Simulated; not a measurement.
**Bands, cutoff and cost in G0W0 for Bi2Te2Se (layers cut from the bulk crystal)**

Wanted: a G0W0 gap for Bi2Te2Se (layers cut from the bulk crystal) that is converged in bands and cutoff, or an estimate of the limit.

Calculated with an electronic-structure code; G0W0 on PBE, plane waves, PAW; PAW set soft_1.

## (1) The structure

The cell holds 5 atoms: 2 Te, 2 Bi and 1 Se. Its edges and angles: a = 4.271 Å, b = 4.271 Å, c = 37.700 Å, α = 90.0°, β = 90.0°, γ = 120.0°. It derives from Bi2Te2Se. Vacuum lies along c.

The structure was relaxed with PBE-D3(BJ). The runs that relaxed it are not among those shown. Spin-orbit coupling is left out unless a step names it. The Coulomb interaction is cut off across the vacuum.

## (2) 116 empty bands, screening to 19.5 eV

Now the one-shot GW correction: screening in the RPA, then the self-energy of the levels asked for. This step takes PAW set soft_1 files.

Input file input.yaml:

```yaml
crystal:
  lattice:
    - [4.2708681807, 0.0, 0.0]
    - [-2.1354340904, 3.6986803407, 0.0]
    - [0.0, 0.0, 37.7]
  atoms:
    - { symbol: Te, position: [0.2195947973, 0.4391895927, 0.4036221036] }
    - { symbol: Bi, position: [0.5529281307, 0.1058562593, 0.4509186081] }
    - { symbol: Se, position: [0.886261464, 0.772522926, 0.5] }
    - { symbol: Bi, position: [0.2195947973, 0.4391895927, 0.5490813919] }
    - { symbol: Te, position: [0.5529281307, 0.1058562593, 0.5963778964] }
  periodic: [true, true, false]
kpoints:
  mp_grid: { grid: [6, 6, 1] }
hamiltonian:
  xc: pbe
  pseudopotentials: { kind: paw, paw: { folder: soft_1 } }
scf:
  occupations: { method: fixed }
gw:
  n_empty_bands: 116
  ecut_chi: 19.5
  qp_bands: [v2, c2]
  qp_kpoints: band_edges
  screening: { model: contour_deformation }
```

On the command line:

```
> dft run input.yaml --threads 4 --pin off --max-ram 17510MiB --backend cpu --events-out ev --progress --plain --runs-dir out
```

Numbers of over 12 decimals in the logs are rounded to 6 here.

What it wrote:

```text
Engine: dft, x86_64-unknown-linux-gnu
Pseudopotentials: kind: paw
Pseudopotential: Te, paw, valence charge 16, recommended cutoff 420 eV (normal), soft_1/Te.paw
Pseudopotential: Bi, paw, valence charge 15, recommended cutoff 420 eV (normal), soft_1/Bi.paw
Pseudopotential: Se, paw, valence charge 16, recommended cutoff 420 eV (normal), soft_1/Se.paw
Functional definition: PBE
  parameter kappa = 0.804
  parameter beta = 0.066725
  exchange = pbe_x(kappa = kappa, mu = beta*pi^2/3)
  correlation = pbe_c(beta = beta)
Crystal: 5 atoms, lattice volume = 595.531 Å³
Basis set: ecut = 420 eV, 11639 PW (Γ)
Bands: 47, of which v1, the nominal top of the filled ones, is band 39 counted from 1 (38 counted from 0)
Symmetry: 12 space group operations
Space group: P-3m1 (ITA 164), of the structure as read, at distance tolerance 8.4e-5 Å
k-points: 7 of 36
Non-local potential: Te, projectors of the file, l = 0: 2, l = 1: 2, l = 2: 2, l = 3: 1
Non-local potential: Bi, projectors of the file, l = 0: 2, l = 1: 2, l = 2: 2, l = 3: 1
Non-local potential: Se, projectors of the file, l = 0: 2, l = 1: 2, l = 2: 3, l = 3: 1
PAW form: soft (Blöchl's): semilocal exchange-correlation on the pseudo side does not see the compensation charge
PAW one-centre angular grid: Te, 590 points (default); XC on 64 Gauss nodes
PAW one-centre angular grid: Bi, 590 points (default); XC on 64 Gauss nodes
PAW one-centre angular grid: Se, 590 points (default); XC on 64 Gauss nodes
Initial density: superposition of atomic densities (neutral atoms: chi_scale 0, normalization atom)
Initial wavefunctions: pseudopotential atomic-orbital guess
Functional: x = pbe(κ = 0.804, μ = 0.219515), c = pbe(β = 0.066725)
iter 1 solved again at ethr=2.56e-3 eV; its pass at ethr=3.10e-3 eV (dr2=2.00e0 eV) is discarded
SCF iter   1: F=—  HF=-44229.613828 eV  |F-HF|=—  |Δ(HF+E_count)|=         —  Δρ=1.22e-2  dr2=2.00e0  ethr=2.56e-3  ⟨swp⟩=1.7  Hψ=1660  notcnv=0  defer=33
preconditioner: auto → Resta (q_TF=auto, 1.944 Å⁻¹)  ε∞=1.8  [insulator: Δε(μ)=1.370 eV  Ē_g=9.004 eV  n_scr=88 (ndim 8)  ℏωp=8.1 eV  f_vac=0.704  ε∞_Penn≈1.8  vacuum switching on, ρ_ref=5.9e-3 e/Å³]
SCF iter   2: F=—  HF=-44229.209620 eV  |F-HF|=—  |Δ(HF+E_count)|=   4.04e-1  Δρ=4.94e-3  dr2=6.98e-1  ethr=2.56e-3  ⟨swp⟩=4.0  Hψ=521  notcnv=0  defer=37
SCF iter   3: F=—  HF=-44229.226529 eV  |F-HF|=—  |Δ(HF+E_count)|=   1.69e-2  Δρ=4.57e-3  dr2=9.10e-1  ethr=8.95e-4  ⟨swp⟩=4.1  Hψ=573  notcnv=0  defer=40
SCF iter   4: F=—  HF=-44229.137081 eV  |F-HF|=—  |Δ(HF+E_count)|=   8.94e-2  Δρ=2.10e-3  dr2=2.13e-2  ethr=8.95e-4  ⟨swp⟩=3.0  Hψ=403  notcnv=0  defer=40
SCF iter   5: F=—  HF=-44229.138583 eV  |F-HF|=—  |Δ(HF+E_count)|=   1.50e-3  Δρ=5.03e-4  dr2=1.15e-3  ethr=2.74e-5  ⟨swp⟩=4.0  Hψ=623  notcnv=0  defer=40
SCF iter   6: F=—  HF=-44229.139076 eV  |F-HF|=—  |Δ(HF+E_count)|=   4.93e-4  Δρ=1.40e-4  dr2=6.99e-5  ethr=1.47e-6  ⟨swp⟩=2.9  Hψ=623  notcnv=0  defer=40
SCF iter   7: F=—  HF=-44229.139114 eV  |F-HF|=—  |Δ(HF+E_count)|=   3.82e-5  Δρ=3.01e-5  dr2=5.96e-6  ethr=8.96e-8  ⟨swp⟩=2.6  Hψ=616  notcnv=0  defer=40
SCF iter   8: F=—  HF=-44229.139118 eV  |F-HF|=—  |Δ(HF+E_count)|=   4.08e-6  Δρ=7.18e-6  dr2=3.50e-7  ethr=7.64e-9  ⟨swp⟩=3.7  Hψ=680  notcnv=0  defer=40
SCF iter   9: F=-44229.139119 eV  HF=-44229.139118 eV  |F-HF|=5.35e-8  |Δ(HF+E_count)|=   4.77e-7  Δρ=2.40e-6  dr2=3.29e-8  ethr=1.28e-10  ⟨swp⟩=25.0  Hψ=2023  notcnv=0
SCF 1 converged in 9 iterations: F = -44229.139119 eV  dr2 = 3.29e-8
  greatest PAW one-centre occupation: 1.000 electrons in one spin orbital (limit 2), on the Se atom at site 2 (counted from 0), in its partial waves of l = 2
NSCF: frozen V_eff on 7 k-points
G₀W₀ screening: q 1/7
[... further progress lines ...]
SCF converged after 9 iterations
Free energy (F): -44229.139119 eV
Harris-Foulkes:  -44229.139118 eV  (|F-HF|=5.35e-8)
Internal energy: -44229.139119 eV  (E = F + TS)
E sigma→0 (E₀):  -44229.139119 eV
Fermi energy:    -5.555209 eV
--- Per-component energies (eV) ---
  E_band       = -2199.141586
  E_kinetic    = 958.540481
  E_local      = -231076.785064  (includes V_loc(G=0)·N_el)
  E_nonlocal   = 594.694124
  E_hartree    = 114722.489347
  E_xc         = -634.123430
  E_vxc        = -556.934480  (∫ρ·V_xc dr)
  E_paw        = -32795.314009  (= ΣΔE_a)
  E_vpaw       = -1563.635332  (= ΣTr[D̂ρ^β])
  E_aug_tail   = 0.000234  (compensation charges beyond the density's cutoff)
  E_ewald      = 104001.359198
  E_smearing   = -0.000000  (= −TS)
  E_closure    = 0.000000  (closes the sum)
  Σ components = -44229.139119   (vs F -44229.139119, Δ=0.00e0)
--- Band table (eV; the first three rows and the last of 7) ---
  k-point 0: bands = [... 35 lower, -6.0002, -5.7777, -5.7055, -5.7055, -4.4444, -3.5959, -3.5959, -2.8685, ... 4 higher]
  k-point 1: bands = [... 35 lower, -6.3461, -5.7884, -5.7661, -5.5552, -3.8540, -3.2191, -3.0782, -2.5326, ... 4 higher]
  k-point 2: bands = [... 35 lower, -6.9197, -6.4444, -5.9502, -5.7795, -3.8013, -2.9134, -2.7309, -2.0770, ... 4 higher]
  k-point 6: bands = [... 35 lower, -7.6011, -6.6950, -5.8539, -5.8539, -3.5077, -2.4498, -2.4498, -1.6098, ... 4 higher]
--- G₀W₀: contour deformation, 6 samples at zero and on the imaginary axis and 2 off it, 36 q-points, 116 empty bands' worth ---
  eigenvalues of the whole cell's RPA ε∞ on this k-mesh (on a slab, of 1 + 4πα/V) = 1.2493, 7.0439, 7.0439; static W/v taken at q = 0 is 0.318362
  bands read: the sum over 155 bands ends inside a degenerate multiplet in 1 slot, whose members it reads at an even weight; the widest, k=0: bands 155 to 156 (counted from 1) at 1/2 each
  gw.qp_kpoints: band_edges: 7 of 7 stored k-points solved, in 1 pass; an edge of the gap read off the rows below is read off those points alone
    ik  band        ε_KS         Σx   Σc(E_QP)       V_xc       Z   E_QP_lin       E_QP  E_QP is
     0    38     -5.7055   -15.6799     1.8019   -14.1391  0.7239    -5.4465    -5.4444  root
     0    39     -5.7055   -15.6799     1.8019   -14.1391  0.7239    -5.4465    -5.4444  root
     0    40     -4.4444    -9.5207    -2.4201   -12.5942  0.7558    -3.7757    -3.7910  root
     0    41     -3.5959   -10.2208    -2.2937   -13.2671  0.7435    -2.8197    -2.8433  root
     1    38     -5.7661   -15.8656     1.9141   -14.2059  0.7224    -5.5138    -5.5117  root
     1    39     -5.5552   -15.5720     1.6321   -14.2501  0.7290    -5.2477    -5.2449  root
     1    40     -3.8540    -9.8134    -2.4056   -12.9212  0.7480    -3.1324    -3.1519  root
     1    41     -3.2191   -10.3989    -2.4136   -13.6101  0.7396    -2.3920    -2.4215  root
     2    38     -5.9502   -15.8929     2.0281   -14.0886  0.7189    -5.7282    -5.7265  root
     2    39     -5.7795   -14.9713     1.4791   -13.7625  0.7271    -5.5115    -5.5093  root
     2    40     -3.8013    -9.5595    -2.4187   -12.6406  0.7484    -3.1218    -3.1389  root
     2    41     -2.9134   -10.2747    -2.5565   -13.6389  0.7347    -2.0725    -2.1057  root
     3    38     -6.0810   -15.1348     1.7549   -13.5855  0.7198    -5.8768    -5.8754  root
     3    39     -6.0520   -15.8813     2.0747   -14.0134  0.7170    -5.8467    -5.8453  root
     3    40     -3.7144    -9.3136    -2.5230   -12.5009  0.7473    -3.0324    -3.0501  root
     3    41     -2.9738    -9.0220    -2.6562   -12.3547  0.7384    -2.2760    -2.2972  root
     4    38     -5.7163   -15.3009     1.5856   -14.0073  0.7267    -5.4269    -5.4243  root
     4    39     -5.6456   -15.6330     1.6687   -14.2608  0.7270    -5.3517    -5.3491  root
     4    40     -3.3246   -10.0413    -2.5203   -13.3437  0.7432    -2.5149    -2.5426  root
     4    41     -3.1856    -9.9717    -2.4968   -13.2061  0.7409    -2.4234    -2.4479  root
     5    38     -6.1282   -15.6159     2.0445   -13.7652  0.7154    -5.9357    -5.9344  root
     5    39     -5.6773   -15.5755     1.6717   -14.1989  0.7266    -5.3849    -5.3823  root
     5    40     -3.3432    -9.3866    -2.5470   -12.6305  0.7432    -2.6255    -2.6463  root
     5    41     -3.0143    -9.7430    -2.6648   -13.1623  0.7367    -2.2320    -2.2597  root
     6    38     -5.8539   -15.5758     1.8415   -13.9827  0.7221    -5.6075    -5.6055  root
     6    39     -5.8539   -15.5758     1.8415   -13.9827  0.7221    -5.6075    -5.6055  root
     6    40     -3.5077    -9.1974    -2.5488   -12.4044  0.7429    -2.8318    -2.8494  root
     6    41     -2.4498    -9.8229    -2.8582   -13.4941  0.7273    -1.5985    -1.6368  root
```

Run time: 42 s. Hardware: 4 threads of Intel Xeon 6975P-C (Granite Rapids), shared host; peak memory 1.5 GiB.

The column dr2 measures how far the density is from self-consistency, as an energy; F and HF (Harris–Foulkes) agree once it is small.

This step gave:

- bands summed: 155
- plane waves in the screening matrix: 129
- q-points in the mesh: 36
- G0W0 gap on the mesh: 1.454 eV
- k of the valence top: 0, 0.1667, 0
- k of the conduction bottom: 0, 0, 0
- starting gap on the mesh: 1.111 eV
- Z at the valence top: 0.7290
- Z at the conduction bottom: 0.7558
- least direct G0W0 gap on the computed points: 1.653 eV

The gap on the mesh goes from 1.11 eV to 1.45 eV, a correction of +0.34 eV. Between the two edge states, bare exchange in place of the xc potential would open the gap by 4.40 eV, and correlation takes back 4.05 eV.

## (3) 329 empty bands, screening to 39 eV

Another rung: the empty bands reach about as high as the screening cutoff, so the two stay in balance.

Edit input.yaml of step 2 so:

```diff
@@ -20,4 +20,4 @@
 gw:
-  n_empty_bands: 116
-  ecut_chi: 19.5
+  n_empty_bands: 329
+  ecut_chi: 39.0
   qp_bands: [v2, c2]
```

What it wrote:

```text
[...]
Crystal: 5 atoms, lattice volume = 595.531 Å³
Basis set: ecut = 420 eV, 11639 PW (Γ)
Bands: 47, of which v1, the nominal top of the filled ones, is band 39 counted from 1 (38 counted from 0)
Symmetry: 12 space group operations
[...]
k-points: 7 of 36
[...]
SCF iter   9: F=-44229.139119 eV  HF=-44229.139118 eV  |F-HF|=5.35e-8  |Δ(HF+E_count)|=   4.77e-7  Δρ=2.40e-6  dr2=3.29e-8  ethr=1.28e-10  ⟨swp⟩=25.0  Hψ=2023  notcnv=0
SCF 1 converged in 9 iterations: F = -44229.139119 eV  dr2 = 3.29e-8
[...]
NSCF: frozen V_eff on 7 k-points
G₀W₀ screening: q 1/7
[... further progress lines ...]
SCF converged after 9 iterations
Free energy (F): -44229.139119 eV
[...]
Internal energy: -44229.139119 eV  (E = F + TS)
E sigma→0 (E₀):  -44229.139119 eV
Fermi energy:    -5.555209 eV
[...]
--- Band table (eV; the first three rows and the last of 7) ---
  k-point 0: bands = [... 35 lower, -6.0002, -5.7777, -5.7055, -5.7055, -4.4444, -3.5959, -3.5959, -2.8685, ... 4 higher]
  k-point 1: bands = [... 35 lower, -6.3461, -5.7884, -5.7661, -5.5552, -3.8540, -3.2191, -3.0782, -2.5326, ... 4 higher]
  k-point 2: bands = [... 35 lower, -6.9197, -6.4444, -5.9502, -5.7795, -3.8013, -2.9134, -2.7309, -2.0770, ... 4 higher]
  k-point 6: bands = [... 35 lower, -7.6011, -6.6950, -5.8539, -5.8539, -3.5077, -2.4498, -2.4498, -1.6098, ... 4 higher]
[...]
0    38     -5.7055   -15.6799     1.5231   -14.1391  0.7155    -5.7232    -5.7232  root
     0    39     -5.7055   -15.6799     1.5231   -14.1391  0.7155    -5.7232    -5.7232  root
     0    40     -4.4444    -9.5207    -2.6661   -12.5942  0.7486    -4.0320    -4.0371  root
     0    41     -3.5959   -10.2208    -2.5751   -13.2671  0.7354    -3.1171    -3.1248  root
     1    38     -5.7661   -15.8656     1.6410   -14.2059  0.7140    -5.7848    -5.7848  root
     1    39     -5.5552   -15.5720     1.3500   -14.2501  0.7206    -5.5271    -5.5270  root
     1    40     -3.8540    -9.8134    -2.6674   -12.9212  0.7405    -3.4073    -3.4137  root
     1    41     -3.2191   -10.3989    -2.7009   -13.6101  0.7313    -2.6990    -2.7088  root
[...]
6    38     -5.8539   -15.5758     1.5764   -13.9827  0.7142    -5.8707    -5.8707  root
     6    39     -5.8539   -15.5758     1.5764   -13.9827  0.7142    -5.8707    -5.8707  root
     6    40     -3.5077    -9.1974    -2.7978   -12.4044  0.7359    -3.0926    -3.0985  root
     6    41     -2.4498    -9.8229    -3.1438   -13.4941  0.7193    -1.9092    -1.9224  root
```

Wall time 93 s (4 threads); peak memory 3.2 GiB; 5.9 min of CPU time.

This step gave:

```yaml
bands_summed: 368
plane_waves_in_the_screening_matrix: 327
q_points_in_the_mesh: 36
g0w0_gap_on_the_mesh: 1.490 eV
k_of_the_valence_top: 0, 0.1667, 0
k_of_the_conduction_bottom: 0, 0, 0
starting_gap_on_the_mesh: 1.111 eV
z_at_the_valence_top: 0.7206
z_at_the_conduction_bottom: 0.7486
least_direct_g0w0_gap_on_the_computed_points: 1.686 eV
```

Against the run with 6×6×1 mesh, 116 empty bands, screening to 19.5 eV, PAW set soft_1 files, the gap moves by +0.04 eV.

## (4) 708 empty bands, screening to 65 eV

Edit input.yaml of step 3 so:

```diff
@@ -19,5 +19,6 @@
   occupations: { method: fixed }
+  convergence: { dr2_threshold: 1.0e-10 }
 gw:
-  n_empty_bands: 329
-  ecut_chi: 39.0
+  n_empty_bands: 708
+  ecut_chi: 65.0
   qp_bands: [v2, c2]
```

What it wrote:

```text
[...]
Crystal: 5 atoms, lattice volume = 595.531 Å³
Basis set: ecut = 420 eV, 11639 PW (Γ)
Bands: 47, of which v1, the nominal top of the filled ones, is band 39 counted from 1 (38 counted from 0)
Symmetry: 12 space group operations
[...]
k-points: 7 of 36
[...]
1    41     -3.2190   -10.3989    -2.9327   -13.6101  0.7276    -2.9380    -2.9406  root
[...]
6    38     -5.8539   -15.5758     1.3379   -13.9827  0.7101    -6.1114    -6.1090  root
     6    39     -5.8539   -15.5758     1.3379   -13.9827  0.7101    -6.1114    -6.1090  root
     6    40     -3.5076    -9.1974    -2.9800   -12.4044  0.7332    -3.2789    -3.2806  root
     6    41     -2.4497    -9.8229    -3.3678   -13.4941  0.7154    -2.1426    -2.1463  root
[key lines of the parts left out:]
SCF converged after 11 iterations
Free energy (F): -44229.139119 eV
Fermi energy:    -5.555144 eV
```

The job ended after 5.5 min (4 threads; peak memory 6.8 GiB).

This step gave:

```yaml
bands_summed: 747
plane_waves_in_the_screening_matrix: 703
g0w0_gap_on_the_mesh: 1.562 eV
k_of_the_valence_top: 0, 0.1667, 0
k_of_the_conduction_bottom: 0, 0, 0
starting_gap_on_the_mesh: 1.111 eV
least_direct_g0w0_gap_on_the_computed_points: 1.769 eV
```

Against the run with 6×6×1 mesh, 329 empty bands, screening to 39 eV, PAW set soft_1 files, the gap moves by +0.07 eV.

(Continued in part 2 of 2.)

[Paths, hosts, dates, memory and timing lines, banners, echoed tables and standing remarks are left out of the program output.]

[Logs are printed without paths, hosts, clocks, repeated set-up lines and the standing remarks that a program may print on its own settings, such as how far it seeks lower states.]

[Runs of the session that timed out or met a known fault of the program may be left out.]

[Cells called generated may have been cut or substituted from an entry of the Crystallography Open Database or the Materials Project.]

[Hosts, paths, dates, database ids (printed as entryN), source tags and the programs' standing remarks are cut or masked in the printed files.]
